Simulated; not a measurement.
An input:

```yaml
crystal:
  lattice:
    - [2.5530654969, 0.0, 0.0]
    - [-1.2765327485, 2.2110195779, 0.0]
    - [0.0, 0.0, 8.3729996438]
  atoms:
    - { symbol: Ni, position: [0.0, 1.0, 1.0], spin: 0.804 }
    - { symbol: Ni, position: [0.0, 0.0, 0.5], spin: 0.804 }
    - { symbol: Ni, position: [0.3333333333, 0.6666666667, 0.25], spin: 0.777 }
    - { symbol: Ni, position: [0.6666666667, 0.3333333333, 0.75], spin: 0.777 }
hamiltonian:
  xc: r2scan
  pseudopotentials:
    kind: paw
    paw:
      Ni: "pseudopotentials/Ni.paw"
basis:
  ecutwfc: 500
  fft_grid_basis: typed
kpoints:
  mp_grid: { grid: [16, 16, 5], shift: [0, 0, 0] }
magnetization:
  spin_polarized: true
scf:
  occupations: { method: fermi_dirac, width: 0.05 }
  lower_state_search: "off"
output:
  stress: true
```

and its output:

```
Engine: dft, x86_64-unknown-linux-gnu
Pseudopotentials: kind: paw
Pseudopotential: Ni, paw, valence charge 18, recommended cutoff 500 eV (meta_gga) 
Functional definition: r2SCAN
  parameter k0 = 0.174
  parameter k1 = 0.065
  parameter a1 = 4.9479
  exchange = r2scan_x(k0 = k0, k1 = k1, a1 = a1)
  correlation = r2scan_c
Crystal: 4 atoms, lattice volume = 47.265 Å³
Basis set: ecut = 500 eV, 1195 PW (Γ), exchange–correlation on 80×80×256 points (64 copies of the dense FFT grid, shifted against one another)
Bands: 46, of which v1, the nominal top of the filled ones, is band 36 counted from 1 (35 counted from 0)
Symmetry: 24 space group operations
Space group: P63/mmc (ITA 194), of the structure as read, at distance tolerance 3.6e-5 Å
Magnetic group: BNS 194.263 (UNI 1493), of the structure as read, at distance tolerance 3.6e-5 Å
k-points: 90 of 1280
Non-local potential: Ni, projectors of the file, l = 0: 3, l = 1: 2, l = 2: 3, l = 3: 1
PAW form: soft (Blöchl's): semilocal exchange-correlation on the pseudo side does not see the compensation charge
PAW frozen core: Ni, regenerated for the run's functional (the file was generated under x = pbe(κ = 0.804, μ = 0.2195149727645171), c = pbe(β = 0.06672455060314922))
PAW one-centre angular grid: Ni, 590 points (default); XC on 160 Gauss nodes
Initial density: superposition of atomic densities (chi_scale 0.1, normalization cell)
Starting moments: Σ|m| = 3.162 μB on 4 of 4 sites
Initial wavefunctions: pseudopotential atomic-orbital guess
Functional: x = r2scan, c = r2scan; τ floored in thin density (d = 2e-4 eV/Å³)
iter 1 solved again at ethr=1.63e-3 eV; its pass at ethr=3.10e-3 eV (dr2=1.17e0 eV) is discarded
SCF iter   1: F=-23380.091783 eV  HF=-23380.301710 eV  |F-HF|=2.10e-1  |Δ(HF+E_count)|=         —  Δρ=4.58e-2 (↑4.58e-2 ↓2.44e-2)  dr2=1.17e0  dr2_τ=2.34e-2  dr2_m=7.76e-2  M=2.830 μB ∫|m|=2.998 μB  β_m=0.30  ethr=1.63e-3  ⟨swp⟩=1.2  Hψ=39034  notcnv=0
spin=Collinear: Kerker preconditioning applied to the charge; magnetization (m = ρ↑ − ρ↓) channel mixes plain (no charge-response kernel on spin).
SCF iter   2: F=-23380.612690 eV  HF=-23380.560060 eV  |F-HF|=5.26e-2  |Δ(HF+E_count)|=   2.58e-1  Δρ=2.71e-2 (↑2.71e-2 ↓1.14e-2)  dr2=2.34e-1  dr2_τ=4.03e-3  dr2_m=8.78e-2  M=2.903 μB ∫|m|=3.144 μB  β_m=1.00  ethr=1.63e-3  ⟨swp⟩=3.5  Hψ=14728  notcnv=0  κ⁻¹=1.0e0(r=1)
SCF iter   3: F=-23380.668403 eV  HF=-23380.594086 eV  |F-HF|=7.43e-2  |Δ(HF+E_count)|=   3.40e-2  Δρ=1.21e-2 (↑1.21e-2 ↓1.07e-2)  dr2=8.07e-2  dr2_τ=9.10e-4  dr2_m=2.46e-2  M=2.897 μB ∫|m|=3.356 μB  β_m=1.00  ethr=3.25e-4  ⟨swp⟩=2.5  Hψ=14643  notcnv=0  defer=100  κ⁻¹=1.2e-1(r=2)
...
SCF iter  43: F=-23380.806975 eV  HF=-23380.806975 eV  |F-HF|=1.75e-10  |Δ(HF+E_count)|=   1.09e-9  Δρ=5.08e-7 (↑5.08e-7 ↓3.13e-7)  dr2=1.20e-10  dr2_τ=1.58e-12  dr2_m=2.44e-11  M=3.143 μB ∫|m|=3.906 μB  ethr=5.38e-11  ⟨swp⟩=2.7  Hψ=25714  notcnv=0
SCF iter  44: F=-23380.806975 eV  HF=-23380.806975 eV  |F-HF|=1.82e-10  |Δ(HF+E_count)|=    0.00e0  Δρ=5.11e-7 (↑5.11e-7 ↓3.14e-7)  dr2=1.21e-10  dr2_τ=1.61e-12  dr2_m=2.46e-11  M=3.143 μB ∫|m|=3.906 μB  ethr=1.00e-12  ⟨swp⟩=1.9  Hψ=26977  notcnv=0
SCF 1 converged in 44 iterations: F = -23380.806975 eV  dr2 = 1.21e-10
SCF converged after 44 iterations
Magnetization: 3.1430 μB (37.5715 up, 34.4285 down)
Absolute magnetization: 3.9107 μB (∫|ρ↑−ρ↓|, with the PAW one-centre terms)
Spin contamination: 0.1346 ħ² per cell (⟨S²⟩ above its minimum at these occupations)
Per-site moments (μB) at R_I (Å): [(0.9195637222728549, 1.0531395174853155), (0.9195637222728551, 1.0531395174853155), (0.8008999046925456, 1.0531395174853155), (0.8008999046925458, 1.0531395174853155)]
Free energy (F): -23380.806975 eV
Harris-Foulkes:  -23380.806975 eV  (|F-HF|=1.82e-10)
Internal energy: -23380.780263 eV  (E = F + TS)
E sigma→0 (E₀):  -23380.793619 eV
Entropy (-TS):   -0.026712 eV (-6.678 meV/atom)
Fermi energy:    16.334163 eV
--- Per-component energies (eV) ---
  E_band       = -1359.561995
  E_kinetic    = 1119.891162
  E_local      = -14312.767710  (includes V_loc(G=0)·N_el)
  E_nonlocal   = 2564.956837
  E_hartree    = 5971.346552
  E_xc         = -311.100480
  E_vxc        = -461.595884  (∫ρ·V_xc dr)
  E_paw        = -6579.712111  (= ΣΔE_a)
  E_vpaw       = -2246.867104  (= ΣTr[D̂ρ^β])
  E_aug_tail   = 0.000873  (compensation charges beyond the density's cutoff)
  E_vtau       = 34.128237  (kinetic-family band-sum trace: ∫τ·v_τ [+ j·A + Jᵃ·Aᵃ] dr)
  E_ewald      = -11832.195111
  E_core_change = -1.200274  (= ΣΔE_core)
  E_smearing   = -0.026712  (= −TS)
  E_closure    = 0.000000  (closes the sum)
  Σ components = -23380.806975   (vs F -23380.806975, Δ=0.00e0)
--- Stress (GPa, compression-positive) ---
      -18.154365      -0.000000       0.000000
       -0.000000     -18.154365       0.000000
        0.000000       0.000000     -16.378280
  P = ⅓ Tr σ = -17.5623 GPa (-175.623 kbar)
--- Band table (eV; the first three rows and the last of 180) ---
  k-point 0 ↑: bands = ["-91.5356", "-91.5353", "-91.1916", "-91.1912", "-50.3924", "-50.3924", "-50.3920", "-50.3920", "-50.3917", "-50.3711", "-50.0878", "-50.0666", "-50.0257", "-50.0257", "-50.0253", "-50.0253", "7.3683", "9.5088", "9.5790", "11.4328", "13.2748", "13.3315", "13.3315", "13.3987", "13.4887", "13.4887", "13.5776", "13.6527", "13.6527", "13.8719", "13.8719", "14.3613", "14.3613", "14.6754", "14.6754", "14.9039", "14.9039", "15.1778", "15.1778", "15.9365", "21.2769", "30.0868", "30.0982", "38.5920", "39.2424", "39.9829"]
  k-point 1 ↑: bands = ["-91.5356", "-91.5353", "-91.1915", "-91.1912", "-50.3923", "-50.3923", "-50.3921", "-50.3921", "-50.3899", "-50.3732", "-50.0856", "-50.0685", "-50.0256", "-50.0256", "-50.0253", "-50.0253", "7.4634", "8.8183", "10.2891", "11.3956", "13.3267", "13.3451", "13.3451", "13.4721", "13.4721", "13.4905", "13.5569", "13.6685", "13.6685", "13.8423", "13.8423", "14.3955", "14.3955", "14.6394", "14.6394", "14.9426", "14.9426", "15.1574", "15.1574", "15.4975", "21.9321", "27.6958", "32.6094", "38.6475", "39.0777", "39.9079"]
  k-point 2 ↑: bands = ["-91.5355", "-91.5354", "-91.1914", "-91.1913", "-50.3923", "-50.3923", "-50.3921", "-50.3921", "-50.3849", "-50.3786", "-50.0801", "-50.0736", "-50.0255", "-50.0255", "-50.0254", "-50.0254", "7.7456", "8.2046", "10.8965", "11.2487", "13.3821", "13.3821", "13.4173", "13.4304", "13.4304", "13.4994", "13.7133", "13.7133", "13.7779", "13.7779", "13.8802", "14.4741", "14.4741", "14.5627", "14.5627", "14.6275", "15.0216", "15.0216", "15.1007", "15.1007", "23.4829", "25.4665", "35.1973", "37.7316", "38.8071", "39.0799"]
  k-point 89 ↓: bands = ["-89.9257", "-89.9257", "-89.8198", "-89.8198", "-48.9208", "-48.9194", "-48.9017", "-48.9010", "-48.8724", "-48.8646", "-48.7918", "-48.7896", "-48.7762", "-48.7702", "-48.7252", "-48.7249", "13.0781", "13.0837", "13.2363", "13.2804", "13.3767", "13.4160", "13.6416", "13.7396", "14.3012", "14.3261", "14.6691", "14.7320", "15.2432", "15.2493", "15.4794", "15.5113", "16.0492", "16.0551", "16.9091", "16.9178", "20.1193", "20.3750", "21.7733", "21.8038", "22.1816", "22.5379", "24.4350", "24.8373", "26.2785", "26.7600"]
```

Command:

```sh
dft run input.yaml --threads 1 --pin off --max-ram 3584MiB --backend cpu --events-out ev --progress --plain --runs-dir out
```

On 1 thread of Intel(R) Xeon(R) Platinum 8259CL CPU @ 2.50GHz (Skylake/Cascade Lake) (shared host) this took about 590 s of wall time and 590 s of CPU time.
